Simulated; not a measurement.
A single layer of BAs after relaxation (a trial structure of the honeycomb type):

```yaml
crystal:
  lattice:
    - [3.37505, 0.00000, 0.00000]
    - [-1.68753, 2.92288, 0.00000]
    - [0.00000, 0.00000, 28.00000]
  periodic: [true, true, false]
  atoms:
    - { symbol: B, position: [0.33333, 0.66667, 0.50000] }
    - { symbol: As, position: [0.66667, 0.33333, 0.50000] }
```

The calculation used DFT PBE+D3(BJ), scalar-relativistic, plane waves, PAW. Plane waves to 420 eV, a k mesh through Γ of 12×12×1 on the computed 2-atom cell and Gaussian smearing (0.02 eV); no spin polarisation. The sheet is isolated along c (Coulomb cut-off).

- Band gap on the sampled k points: 0.75 eV
- Least direct gap: 0.75 eV (the gap is direct)
- Ionisation potential from the Kohn-Sham band edge: 4.90 eV
- Electron affinity from the Kohn-Sham band edge: 4.14 eV
- Bader charges (e): B1 0.26, As2 -0.26

Cost: 1 run of about 0.78 core-minutes, on Intel Xeon 6975P-C (Granite Rapids) (shared hosts).